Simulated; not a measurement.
# LaVO3 (Pm-3m): the equilibrium volume, part 2 of 2

At what volume is LaVO3 (Pm-3m) free of pressure? The cell was built by placing the elements on the sites of a structure type; the runs don't test whether it is the stable form.

DFT PBEsol+U (U_eff = 3.2 eV on V 3d), scalar-relativistic, plane waves, PAW. Earlier steps stand in the parts before.

**3. Full relaxation**

input.yaml reads:

```yaml
crystal:
  lattice:
    - [3.92299076, 0.0, 0.0]
    - [0.0, 3.92299076, 0.0]
    - [0.0, 0.0, 3.92299076]
  atoms:
    - { symbol: La, position: [0.0, 0.0, 0.0] }
    - { symbol: V, position: [0.5, 0.5, 0.5], spin: 1.62 }
    - { symbol: O, position: [0.0, 0.5, 0.5] }
    - { symbol: O, position: [0.5, 0.5, 0.0] }
    - { symbol: O, position: [0.5, 0.0, 0.5] }
basis:
  ecutwfc: 420
kpoints:
  mp_grid: { grid: [8, 8, 8] }
hamiltonian:
  xc: pbesol
  hubbard: { sites: [{ species: V, l: d, u_eff: 3.25 }] }
scf:
  occupations: { method: gaussian, width: 0.05 }
  lower_state_search: "off"
output:
  forces: true
  stress: true
  eigenvalues: true
  populations: true
magnetization:
  spin_polarized: true
relax:
  adjacent_minimum: "off"
  f_tol: 0.005
  max_steps: 80
  cell: { stress_tol: 0.05 }
```

The run is started by

```sh
$ dft run input.yaml --threads 8 --pin off --max-ram 14336MiB --backend cpu --events-out ev --progress --plain --runs-dir out
```

Standard output:

```text
Warning: RAYON_NUM_THREADS=8 ignored (pool sized by the plan → 8); use --threads N
La: projections on atomic orbitals take those of the free atom [Kr 4d10] 4f0 5s2 5p6 5d1 6s2, of charge +0.00 (hamiltonian.pseudopotentials.projection_atoms); the dataset's partial waves leave at most 1.9e-5 of an orbital's norm unspanned inside its sphere
V: projections on atomic orbitals take those of the free atom [Ne] 3s2 3p6 3d3 4s2, of charge +0.00 (hamiltonian.pseudopotentials.projection_atoms); the dataset's partial waves leave at most 5.8e-7 of an orbital's norm unspanned inside its sphere
O: projections on atomic orbitals take those of the free atom [He] 2s2 2p4, of charge +0.00 (hamiltonian.pseudopotentials.projection_atoms); the dataset's partial waves leave at most 1.9e-8 of an orbital's norm unspanned inside its sphere
Engine: dft, aarch64-unknown-linux-gnu
Pseudopotentials: kind: paw
Pseudopotential: La, paw, valence charge 11, recommended cutoff 420 eV (normal), La.paw
Pseudopotential: V, paw, valence charge 13, recommended cutoff 420 eV (normal), V.paw
Pseudopotential: O, paw, valence charge 6, recommended cutoff 420 eV (normal), O.paw
Functional definition: PBEsol
  exchange = pbesol_x
  correlation = pbesol_c
Crystal: 5 atoms, lattice volume = 60.374 Å³
Basis set: ecut = 420 eV, 1189 PW (Γ), exchange–correlation on 54×54×54 points (8 copies of the dense FFT grid, shifted against one another)
Bands: 27, of which v1, the nominal top of the filled ones, is band 21 counted from 1 (20 counted from 0)
Symmetry: 48 space group operations
Space group: Pm-3m (ITA 221), of the structure as read, at distance tolerance 3.9e-5 Å
Magnetic group: BNS 221.92 (UNI 1594), of the structure as read, at distance tolerance 3.9e-5 Å
k-points: 35 of 512
Non-local potential: La, projectors of the file, l = 0: 3, l = 1: 2, l = 2: 2, l = 3: 3
Non-local potential: V, projectors of the file, l = 0: 3, l = 1: 2, l = 2: 3, l = 3: 1
Non-local potential: O, projectors of the file, l = 0: 2, l = 1: 2, l = 2: 1
PAW form: soft (Blöchl's): semilocal exchange-correlation on the pseudo side does not see the compensation charge
PAW frozen core: La, regenerated for the run's functional, and the local potential with it (the file was generated under x = pbe(κ = 0.804, μ = 0.2195149727645171), c = pbe(β = 0.06672455060314922))
PAW frozen core: V, regenerated for the run's functional, and the local potential with it (the file was generated under x = pbe(κ = 0.804, μ = 0.2195149727645171), c = pbe(β = 0.06672455060314922))
PAW frozen core: O, regenerated for the run's functional, and the local potential with it (the file was generated under x = pbe(κ = 0.804, μ = 0.2195149727645171), c = pbe(β = 0.06672455060314922))
PAW one-centre angular grid: La, 590 points (default); XC on 64 Gauss nodes
PAW one-centre angular grid: V, 590 points (default); XC on 64 Gauss nodes
PAW one-centre angular grid: O, 110 points (default); XC on 64 Gauss nodes
Initial density: superposition of atomic densities (chi_scale 0.1, normalization cell, long waves kept (reshape's long-wave potential 0.00 eV rms))
Starting moments: Σ|m| = 1.62 μB on 1 of 5 sites
Initial wavefunctions: pseudopotential atomic-orbital guess
Functional: x = pbesol(κ = 0.804, μ = 0.12345679012345678), c = pbesol(β = 0.046)
SCF iter   1: F=—  HF=-10732.911484 eV  |F-HF|=—  |Δ(HF+E_count)|=         —  Δρ=4.27e-2 (↑4.27e-2 ↓2.94e-2)  dr2=2.23e0  dr2_m=1.49e-1  M=1.959 μB ∫|m|=2.142 μB  β_m=1.00  ethr=3.10e-3  ⟨swp⟩=4.2  Hψ=6668  notcnv=0
preconditioner: auto → Kerker (q_TF=auto, 2.568 Å⁻¹)  [metal: Δε(μ)=0.004 eV  Ē_g=10.102 eV  σ=0.050 eV  W_gap=0.04  n_scr=18 (ndim 8)  ℏωp=27.0 eV  f_vac=0.000  D(μ)=4.93/eV (n_scr^D=56)]
spin=Collinear: Kerker preconditioning applied to the charge; magnetization (m = ρ↑ − ρ↓) channel mixes plain (no charge-response kernel on spin).
SCF iter   2: F=—  HF=-10733.002209 eV  |F-HF|=—  |Δ(HF+E_count)|=   9.07e-2  Δρ=2.03e-2 (↑2.03e-2 ↓1.52e-2)  dr2=3.55e-1  dr2_m=4.59e-2  M=2.000 μB ∫|m|=2.185 μB  β_m=1.00  ethr=3.10e-3  ⟨swp⟩=2.6  Hψ=3489  notcnv=0  defer=65
SCF iter   3: F=—  HF=-10733.184564 eV  |F-HF|=—  |Δ(HF+E_count)|=   1.82e-1  Δρ=1.00e-2 (↑1.00e-2 ↓8.80e-3)  dr2=1.36e-1  dr2_m=1.32e-3  M=2.000 μB ∫|m|=2.178 μB  β_m=1.00  ethr=8.44e-4  ⟨swp⟩=2.2  Hψ=2951  notcnv=0  defer=65
SCF iter   4: F=—  HF=-10733.309178 eV  |F-HF|=—  |Δ(HF+E_count)|=   1.25e-1  Δρ=4.66e-3 (↑4.66e-3 ↓4.17e-3)  dr2=3.76e-2  dr2_m=2.40e-4  M=2.000 μB ∫|m|=2.175 μB  β_m=1.00  ethr=3.23e-4  ⟨swp⟩=2.7  Hψ=2891  notcnv=0  defer=68
SCF iter   5: F=—  HF=-10733.362375 eV  |F-HF|=—  |Δ(HF+E_count)|=   5.32e-2  Δρ=1.47e-3 (↑1.46e-3 ↓1.47e-3)  dr2=2.90e-3  dr2_m=7.67e-5  M=2.000 μB ∫|m|=2.177 μB  β_m=1.00  ethr=8.96e-5  ⟨swp⟩=2.6  Hψ=3529  notcnv=0  defer=70
SCF iter   6: F=—  HF=-10733.393210 eV  |F-HF|=—  |Δ(HF+E_count)|=   3.08e-2  Δρ=9.11e-4 (↑9.11e-4 ↓8.73e-4)  dr2=1.71e-3  dr2_m=6.93e-5  M=2.000 μB ∫|m|=2.178 μB  β_m=1.00  ethr=6.91e-6  ⟨swp⟩=2.0  Hψ=2572  notcnv=0  defer=70
SCF iter   7: F=—  HF=-10733.409280 eV  |F-HF|=—  |Δ(HF+E_count)|=   1.61e-2  Δρ=5.04e-4 (↑5.04e-4 ↓3.33e-4)  dr2=4.87e-4  dr2_m=2.02e-5  M=2.000 μB ∫|m|=2.178 μB  β_m=1.00  ethr=4.08e-6  ⟨swp⟩=2.2  Hψ=2827  notcnv=0  defer=70
SCF iter   8: F=—  HF=-10733.417325 eV  |F-HF|=—  |Δ(HF+E_count)|=   8.05e-3  Δρ=4.31e-4 (↑4.31e-4 ↓2.01e-4)  dr2=1.23e-4  dr2_m=1.13e-5  M=2.000 μB ∫|m|=2.178 μB  β_m=0.30  ethr=1.16e-6  ⟨swp⟩=2.2  Hψ=2951  notcnv=0  defer=69
Mixer restart at iter 8: flushing history
spin-set hold released at iteration 8 (site moments contracting): the magnetisation degrees of freedom join the quasi-Newton model from the next iteration; the mixer history was flushed
SCF iter   9: F=—  HF=-10733.421784 eV  |F-HF|=—  |Δ(HF+E_count)|=   4.46e-3  Δρ=4.84e-4 (↑4.84e-4 ↓1.39e-4)  dr2=1.70e-4  dr2_m=2.31e-5  M=2.000 μB ∫|m|=2.178 μB  β_m=0.65  ethr=2.93e-7  ⟨swp⟩=2.0  Hψ=2598  notcnv=0  defer=69
SCF iter  10: F=—  HF=-10733.426894 eV  |F-HF|=—  |Δ(HF+E_count)|=   5.11e-3  Δρ=2.88e-4 (↑2.88e-4 ↓9.09e-5)  dr2=3.73e-5  dr2_m=1.01e-5  M=2.000 μB ∫|m|=2.177 μB  β_m=0.65  ethr=2.93e-7  ⟨swp⟩=2.6  Hψ=3518  notcnv=0  defer=68
SCF iter  11: F=—  HF=-10733.426893 eV  |F-HF|=—  |Δ(HF+E_count)|=   1.14e-6  Δρ=1.11e-4 (↑1.11e-4 ↓5.51e-5)  dr2=1.22e-5  dr2_m=2.08e-6  M=2.000 μB ∫|m|=2.177 μB  β_m=0.78  ethr=8.87e-8  ⟨swp⟩=2.0  Hψ=3303  notcnv=0  defer=68
SCF iter  12: F=—  HF=-10733.426893 eV  |F-HF|=—  |Δ(HF+E_count)|=   6.78e-7  Δρ=7.99e-5 (↑7.99e-5 ↓3.92e-5)  dr2=7.54e-6  dr2_m=4.54e-7  M=2.000 μB ∫|m|=2.176 μB  β_m=0.71  ethr=2.91e-8  ⟨swp⟩=2.0  Hψ=2704  notcnv=0  defer=68
SCF iter  13: F=—  HF=-10733.426892 eV  |F-HF|=—  |Δ(HF+E_count)|=   1.27e-6  Δρ=1.66e-5 (↑1.66e-5 ↓1.13e-5)  dr2=3.90e-7  dr2_m=3.18e-8  M=2.000 μB ∫|m|=2.176 μB  β_m=0.77  ethr=1.80e-8  ⟨swp⟩=2.0  Hψ=2530  notcnv=0  defer=68
SCF iter  14: F=-10733.426892 eV  HF=-10733.426892 eV  |F-HF|=3.94e-8  |Δ(HF+E_count)|=   8.21e-8  Δρ=4.21e-6 (↑4.21e-6 ↓3.83e-6)  dr2=6.62e-8  dr2_m=8.10e-10  M=2.000 μB ∫|m|=2.176 μB  ethr=2.38e-10  ⟨swp⟩=6.5  Hψ=8473  notcnv=0
SCF 1 converged in 14 iterations: F = -10733.426892 eV  dr2 = 6.62e-8
relax step   1: F+E_penalty+E_count = -10733.42689180 eV  Δ(F+E_penalty+E_count) = +0.000e0 eV  max|allowed force component| = 1.620e-29 eV/Å  Δτ_max = 0.0000 Å  P = -5.505 GPa  Ω = 60.374 Å³  (14 SCF iters, dr2 threshold 1.00e-7 eV, accepted)
Crystal: 5 atoms, lattice volume = 58.679 Å³
Initial density: handed on by an earlier stage of this run
Starting moments: Σ|m| = 1.62 μB on 1 of 5 sites; this step starts from the density that it was given
Initial wavefunctions: those handed on with the density
iter 1 solved again at ethr=5.75e-6 eV; its pass at ethr=3.10e-3 eV (dr2=2.42e-3 eV) is discarded
SCF iter   1: F=—  HF=-10733.464309 eV  |F-HF|=—  |Δ(HF+E_count)|=         —  Δρ=1.52e-3 (↑1.52e-3 ↓1.31e-3)  dr2=2.43e-3  dr2_m=2.23e-4  M=2.000 μB ∫|m|=2.158 μB  β_m=0.30  ethr=5.75e-6  ⟨swp⟩=1.9  Hψ=12433  notcnv=0
preconditioner: auto → Kerker (q_TF=auto, 2.580 Å⁻¹)  [metal: Δε(μ)=0.009 eV  Ē_g=11.113 eV  σ=0.050 eV  W_gap=0.10  n_scr=18 (ndim 8)  ℏωp=27.4 eV  f_vac=0.000  D(μ)=2.90/eV (n_scr^D=26)]
spin=Collinear: Kerker preconditioning applied to the charge; magnetization (m = ρ↑ − ρ↓) channel mixes plain (no charge-response kernel on spin).
SCF iter   2: F=—  HF=-10733.464099 eV  |F-HF|=—  |Δ(HF+E_count)|=   2.10e-4  Δρ=8.01e-4 (↑8.01e-4 ↓7.89e-4)  dr2=6.29e-4  dr2_m=1.23e-4  M=2.000 μB ∫|m|=2.158 μB  β_m=0.47  ethr=5.75e-6  ⟨swp⟩=2.1  Hψ=2467  notcnv=0
SCF iter   3: F=—  HF=-10733.464239 eV  |F-HF|=—  |Δ(HF+E_count)|=   1.40e-4  Δρ=3.31e-4 (↑3.22e-4 ↓3.31e-4)  dr2=9.61e-5  dr2_m=3.15e-5  M=2.000 μB ∫|m|=2.158 μB  β_m=0.66  ethr=1.50e-6  ⟨swp⟩=2.1  Hψ=2993  notcnv=0
SCF iter   4: F=—  HF=-10733.464277 eV  |F-HF|=—  |Δ(HF+E_count)|=   3.76e-5  Δρ=7.71e-5 (↑6.46e-5 ↓7.71e-5)  dr2=1.17e-5  dr2_m=2.07e-7  M=2.000 μB ∫|m|=2.157 μB  β_m=0.68  ethr=2.29e-7  ⟨swp⟩=2.5  Hψ=3389  notcnv=0
SCF iter   5: F=—  HF=-10733.464277 eV  |F-HF|=—  |Δ(HF+E_count)|=   8.20e-7  Δρ=3.90e-5 (↑3.90e-5 ↓3.17e-5)  dr2=2.03e-6  dr2_m=7.68e-8  M=2.000 μB ∫|m|=2.157 μB  β_m=0.84  ethr=2.79e-8  ⟨swp⟩=2.1  Hψ=2519  notcnv=0
SCF iter   6: F=-10733.464278 eV  HF=-10733.464278 eV  |F-HF|=4.24e-8  |Δ(HF+E_count)|=   9.26e-7  Δρ=8.41e-6 (↑6.96e-6 ↓8.41e-6)  dr2=1.27e-7  dr2_m=2.01e-9  M=2.000 μB ∫|m|=2.157 μB  ethr=1.19e-9  ⟨swp⟩=5.8  Hψ=8281  notcnv=0
SCF 2 converged in 6 iterations: F = -10733.464278 eV  dr2 = 1.27e-7
relax step   2: F+E_penalty+E_count = -10733.46427842 eV  Δ(F+E_penalty+E_count) = -3.739e-2 eV  max|allowed force component| = 3.750e-29 eV/Å  Δτ_max = 0.0000 Å  P = -0.094 GPa  Ω = 58.679 Å³  energy of the carried Pulay correction = +7.062e-3 eV  (6 SCF iters, dr2 threshold 5.00e-7 eV, accepted)
Crystal: 5 atoms, lattice volume = 58.650 Å³
iter 1 solved again at ethr=3.03e-9 eV; its pass at ethr=3.10e-3 eV (dr2=1.27e-6 eV) is discarded
SCF iter   1: F=—  HF=-10733.464408 eV  |F-HF|=—  |Δ(HF+E_count)|=         —  Δρ=3.02e-5 (↑3.02e-5 ↓2.31e-5)  dr2=1.16e-6  dr2_m=5.22e-8  M=2.000 μB ∫|m|=2.156 μB  β_m=0.30  ethr=3.03e-9  ⟨swp⟩=2.1  Hψ=11460  notcnv=0
preconditioner: auto → Kerker (q_TF=auto, 2.581 Å⁻¹)  [metal: Δε(μ)=0.011 eV  Ē_g=11.113 eV  σ=0.050 eV  W_gap=0.13  n_scr=18 (ndim 8)  ℏωp=27.4 eV  f_vac=0.000  D(μ)=2.89/eV (n_scr^D=26)]
spin=Collinear: Kerker preconditioning applied to the charge; magnetization (m = ρ↑ − ρ↓) channel mixes plain (no charge-response kernel on spin).
SCF iter   2: F=—  HF=-10733.464408 eV  |F-HF|=—  |Δ(HF+E_count)|=   8.51e-8  Δρ=1.63e-5 (↑1.63e-5 ↓1.38e-5)  dr2=3.83e-7  dr2_m=2.59e-8  M=2.000 μB ∫|m|=2.156 μB  β_m=0.47  ethr=2.75e-9  ⟨swp⟩=2.3  Hψ=2586  notcnv=0
SCF iter   3: F=—  HF=-10733.464408 eV  |F-HF|=—  |Δ(HF+E_count)|=   6.80e-8  Δρ=7.27e-6 (↑7.27e-6 ↓6.96e-6)  dr2=9.83e-8  dr2_m=6.78e-9  M=2.000 μB ∫|m|=2.156 μB  β_m=0.69  ethr=9.11e-10  ⟨swp⟩=2.4  Hψ=2783  notcnv=0
SCF iter   4: F=-10733.464408 eV  HF=-10733.464408 eV  |F-HF|=1.22e-9  |Δ(HF+E_count)|=   3.39e-8  Δρ=1.89e-6 (↑1.89e-6 ↓1.83e-6)  dr2=1.07e-8  dr2_m=7.65e-11  M=2.000 μB ∫|m|=2.156 μB  ethr=5.31e-11  ⟨swp⟩=2.8  Hψ=6896  notcnv=0
SCF 3 converged in 4 iterations: F = -10733.464408 eV  dr2 = 1.07e-8
relax step   3: F+E_penalty+E_count = -10733.46440802 eV  Δ(F+E_penalty+E_count) = -1.296e-4 eV  max|allowed force component| = 7.073e-30 eV/Å  Δτ_max = 0.0000 Å  P = +0.004 GPa  Ω = 58.650 Å³  energy of the carried Pulay correction = +7.184e-3 eV  (4 SCF iters, dr2 threshold 2.23e-8 eV, accepted)
[... 12 lines left out ...]
relax step   4: F+E_penalty+E_count = -10733.45794313 eV  Δ(F+E_penalty+E_count) = +6.465e-3 eV  max|allowed force component| = 2.367e-30 eV/Å  Δτ_max = 0.0000 Å  P = -0.188 GPa  Ω = 58.650 Å³  stress off target by 1.88e-1 GPa  SCF on the basis re-selected at this cell (its energy is not comparable with the rows above)  (7 SCF iters)
[... 10 lines left out ...]
relax step   5: F+E_penalty+E_count = -10733.45820771 eV  Δ(F+E_penalty+E_count) = -2.646e-4 eV  max|allowed force component| = 5.764e-29 eV/Å  Δτ_max = 0.0000 Å  P = -0.001 GPa  Ω = 58.595 Å³  energy of the carried Pulay correction = +2.324e-4 eV  (4 SCF iters, dr2 threshold 8.81e-8 eV, accepted)
iter 1 solved again at ethr=4.66e-8 eV; its pass at ethr=3.10e-3 eV (dr2=1.96e-5 eV) is discarded
SCF iter   1: F=—  HF=-10733.458086 eV  |F-HF|=—  |Δ(HF+E_count)|=         —  Δρ=3.64e-6 (↑3.15e-6 ↓3.64e-6)  dr2=1.58e-8  dr2_m=2.28e-10  M=2.000 μB ∫|m|=2.156 μB  β_m=0.30  ethr=4.66e-8  ⟨swp⟩=3.9  Hψ=13166  notcnv=0
spin=Collinear: Kerker preconditioning applied to the charge; magnetization (m = ρ↑ − ρ↓) channel mixes plain (no charge-response kernel on spin).
SCF iter   2: F=—  HF=-10733.458086 eV  |F-HF|=—  |Δ(HF+E_count)|=   2.44e-7  Δρ=2.51e-6 (↑2.39e-6 ↓2.51e-6)  dr2=7.91e-9  dr2_m=2.78e-10  M=2.000 μB ∫|m|=2.156 μB  β_m=0.55  ethr=3.77e-11  ⟨swp⟩=2.6  Hψ=3586  notcnv=0
SCF iter   3: F=—  HF=-10733.458086 eV  |F-HF|=—  |Δ(HF+E_count)|=   2.14e-9  Δρ=1.21e-6 (↑1.07e-6 ↓1.21e-6)  dr2=2.15e-9  dr2_m=5.76e-11  M=2.000 μB ∫|m|=2.156 μB  β_m=0.66  ethr=1.88e-11  ⟨swp⟩=1.4  Hψ=2007  notcnv=0
SCF iter   4: F=—  HF=-10733.458086 eV  |F-HF|=—  |Δ(HF+E_count)|=  5.97e-10  Δρ=2.66e-7 (↑2.61e-7 ↓2.66e-7)  dr2=1.34e-10  dr2_m=2.51e-12  M=2.000 μB ∫|m|=2.156 μB  β_m=0.73  ethr=5.12e-12  ⟨swp⟩=2.6  Hψ=2990  notcnv=0
SCF iter   5: F=-10733.458086 eV  HF=-10733.458086 eV  |F-HF|=1.82e-12  |Δ(HF+E_count)|=  4.91e-11  Δρ=1.31e-7 (↑1.31e-7 ↓1.30e-7)  dr2=2.81e-11  dr2_m=8.99e-13  M=2.000 μB ∫|m|=2.156 μB  ethr=1.00e-12  ⟨swp⟩=4.4  Hψ=6389  notcnv=0
SCF 6 converged in 5 iterations: F = -10733.458086 eV  dr2 = 2.81e-11
relax step   6: F+E_penalty+E_count = -10733.45808578 eV  Δ(F+E_penalty+E_count) = +1.219e-4 eV  max|allowed force component| = 5.512e-29 eV/Å  Δτ_max = 0.0000 Å  P = -0.005 GPa  Ω = 58.595 Å³  stress off target by 5.20e-3 GPa  SCF on the basis re-selected at this cell (its energy is not comparable with the rows above)  (5 SCF iters)
basis re-selected at this cell: Δ(F+E_penalty+E_count) = +1.219e-4 eV, ΔP = -0.004 GPa vs the last step (what re-selecting the basis moved, of the pressure what is left beyond the Pulay correction that the steps carried, after the strain that the cell walked since its last selection, with what the two solves' SCF thresholds leave and, on support functions, any second-order correction that the steps lacked; it is no measure of the basis error at this ecutwfc). This SCF's stress stands 5.20e-3 GPa from its target on what of the cell is left free (relax.cell.stress_tol is 5.00e-2 GPa) and its largest allowed force component is 5.51e-29 eV/Å (relax.f_tol is 5.00e-3 eV/Å): within both
SCF converged after 5 iterations
Magnetization: 2.0000 μB (22.0000 up, 20.0000 down)
Absolute magnetization: 2.1550 μB (∫|ρ↑−ρ↓|, with the PAW one-centre terms)
Spin contamination: 0.0404 ħ² per cell (⟨S²⟩ above its minimum at these occupations)
Per-site moments (μB) at R_I (Å): [(0.05753419031280841, 1.1329139095746932), (1.444979019501983, 0.8010911079608286), (-0.022955846574749934, 0.8010911079608286), (-0.022955846574750336, 0.8010911079608286), (-0.022955846574749597, 0.8010911079608286)]
Free energy (F): -10733.458086 eV
Harris-Foulkes:  -10733.458086 eV  (|F-HF|=1.82e-12)
Internal energy: -10733.454478 eV  (E = F + TS)
E sigma→0 (E₀):  -10733.456282 eV
Entropy (-TS):   -0.003608 eV (-0.722 meV/atom)
Fermi energy:    14.705166 eV
--- Per-component energies (eV) ---
  E_band       = -113.706510
  E_kinetic    = 1054.233754
  E_local      = -2330.761902  (includes V_loc(G=0)·N_el)
  E_nonlocal   = 199.385671
  E_hartree    = 964.384902
  E_xc         = -487.895418
  E_vxc        = -594.704990  (∫ρ·V_xc dr)
  E_hubbard    = 2.579614  (on-site DFT+U / exact-exchange correction)
  E_vhub       = -0.390279  (the Hubbard potential's part of the band-sum identity)
  E_paw        = -6873.348435  (= ΣΔE_a)
  E_vpaw       = -370.246242  (= ΣTr[D̂ρ^β])
  E_aug_tail   = 0.007733  (compensation charges beyond the density's cutoff)
  E_ewald      = -3262.465449
  E_core_change = 0.425052  (= ΣΔE_core)
  E_smearing   = -0.003608  (= −TS)
  E_closure    = -0.000000  (closes the sum)
  Σ components = -10733.458086   (vs F -10733.458086, Δ=0.00e0)
--- Forces (eV/Å), atoms counted from 1 ---
  atom   1  La     0.00000000    -0.00000000     0.00000000
  atom   2  V      0.00000000     0.00000000     0.00000000
  atom   3  O     -0.00000000    -0.00000000     0.00000000
  atom   4  O      0.00000000    -0.00000000     0.00000000
  atom   5  O     -0.00000000    -0.00000000    -0.00000000
  max |Σ_I F_I| component: 2.31e-29 eV/Å
--- Stress (GPa, compression-positive) ---
       -0.005204       0.000000      -0.000000
        0.000000      -0.005204      -0.000000
       -0.000000      -0.000000      -0.005204
  P = ⅓ Tr σ = -0.0052 GPa (-0.052 kbar)
--- Band table (eV; the first three rows and the last of 70) ---
  k-point 0 ↑: bands = ["-50.6049", "-24.6174", "-24.6174", "-24.6174", "-18.4894", "-5.2223", "-4.0388", "-4.0388", "-2.0330", "-2.0330", "-2.0330", "9.1896", "9.1896", "9.1896", "10.6250", "10.6250", "10.6250", "11.9708", "11.9708", "11.9708", "12.6331", "12.6331", "12.6331", "15.3015", "15.3015", "16.4082", "16.6271"]
  k-point 1 ↑: bands = ["-50.6048", "-24.6225", "-24.6172", "-24.6172", "-18.4792", "-5.2742", "-4.1009", "-4.0305", "-2.0183", "-2.0183", "-1.8531", "9.0111", "9.1408", "9.1408", "10.3455", "10.3455", "10.4181", "11.5139", "11.7893", "11.7893", "12.6508", "13.1150", "13.1150", "15.5107", "15.5879", "16.4216", "16.6132"]
  k-point 2 ↑: bands = ["-50.6046", "-24.6348", "-24.6165", "-24.6165", "-18.4543", "-5.4516", "-4.1163", "-4.0104", "-1.9824", "-1.9824", "-1.4979", "8.6050", "8.9984", "8.9984", "9.8766", "9.8766", "9.9928", "10.6288", "11.5789", "11.5789", "12.6943", "13.8905", "13.8905", "15.8985", "16.0924", "16.4574", "16.5814"]
  k-point 34 ↓: bands = ["-48.7638", "-22.8498", "-22.8498", "-22.8498", "-18.2806", "-3.9870", "-3.9870", "-3.9870", "-2.4988", "-2.4988", "-2.4988", "7.2965", "8.8091", "8.8091", "9.2739", "9.2739", "9.2739", "11.9374", "11.9374", "11.9374", "16.3020", "16.3020", "16.3020", "16.5760", "16.7849", "16.7849", "16.7849"]
Occupation matrices written to <dir>
--- Relaxed structure (4 steps of the walk, 4 accepted, 2 SCFs on fresh bases) ---
  F+E_penalty+E_count = -10733.45808578 eV   max|allowed force component| = 5.512e-29 eV/Å   (the final SCF, on the basis selected at the relaxed cell)
  cell:  # Å, volume = 58.5954 Å³
    - [3.8840780992040185, -3.0814879110195774e-33, -6.419766481290786e-35]
    - [-3.0814879110195774e-33, 3.8840780992040185, -6.419766481290786e-35]
    - [-1.925929944387236e-34, -6.419766481290786e-35, 3.8840780992040185]
  atoms:
    - { symbol: La, position: [-1.1046017286298127e-35, 7.773123275672874e-36, 1.3040437074232158e-36] }
    - { symbol: V, position: [0.5000000000000001, 0.5000000000000001, 0.5000000000000001] }
    - { symbol: O, position: [1.2273352541059523e-36, 0.5000000000000001, 0.5000000000000001] }
    - { symbol: O, position: [0.5000000000000001, 0.5000000000000001, -3.579727824266214e-37] }
    - { symbol: O, position: [0.5000000000000001, -1.4318911297638659e-36, 0.5000000000000001] }
--- Löwdin populations: 5 sites ---
  site symbol       q [e]    m [muB]
     0     La     10.0896     0.1219
     1      V     11.7757     1.9651
     2      O      6.6653    -0.0344
     3      O      6.6653    -0.0344
     4      O      6.6653    -0.0344
  spilling = 0.003309 (of n_electrons = 42.000000)
```

It took 9.2 s on 8 threads of Arm Neoverse V1, shared host; peak memory 0.62 GiB.

Relaxation path:

| step | energy from step 1 (meV/atom) | largest force component (eV/Å) | pressure (GPa) | volume (Å³/atom) |
| --- | --- | --- | --- | --- |
| 1 | 0.0 | 0.000 | -5.51 | 12.075 |
| 2 | -7.5 | 0.000 | -0.09 | 11.736 |
| 3 | -7.5 | 0.000 | 0.00 | 11.730 |
| 4 | -6.2 | 0.000 | -0.19 | 11.730 |
| 5 | -6.3 | 0.000 | 0.00 | 11.719 |
| 6 | -6.2 | 0.000 | -0.01 | 11.719 |

Step 1 is the start. Step 4 repeats a cell on a basis chosen anew, so the energy can jump there without a move. Step 6 repeats the geometry before it on a plane-wave basis chosen anew for the final cell, which leaves the energy as it was. The run keeps the 48 symmetry operations that it found, so it can't reach a distortion that breaks them.

In short: volume 11.719 Å³/atom, pressure -0.01 GPa, metallic, spin moments in the atoms' spheres La 0.06; V 1.44 μB.

**4. The cell, before and after**

The cell before and after:

| cell as typed | before | after | change |
| --- | --- | --- | --- |
| a (Å) | 3.923 | 3.884 | -1.0 % |
| b (Å) | 3.923 | 3.884 | -1.0 % |
| c (Å) | 3.923 | 3.884 | -1.0 % |
| volume (Å³/atom) | 12.075 | 11.719 | -2.9 % |
| shortest distance (Å) | 1.961 | 1.942 | -1.0 % |
| space group | Pm-3m | Pm-3m | same |

**5. Summary of results**

The summary covers parts 1 to 2. Changes of volume or cell count from the first structure of part 1.

| quantity | value |
| --- | --- |
| volume | 11.719 Å³/atom |
| pressure | -0.01 GPa |
| conventional cell | a = 3.884 Å, b = 3.884 Å, c = 3.884 Å, α = 90.00°, β = 90.00°, γ = 90.00° |
| gap on the mesh | none (metal) |
| spin moments in spheres | La 0.06; V 1.44 μB |

What this shows: Over the 2 runs shown the cell moved from 12.07 to 11.72 Å³/atom, a change of -2.9 %, where the pressure is zero within 0.01 GPa. Open d and f shells can converge to several self-consistent states; these numbers belong to the ones reached here.
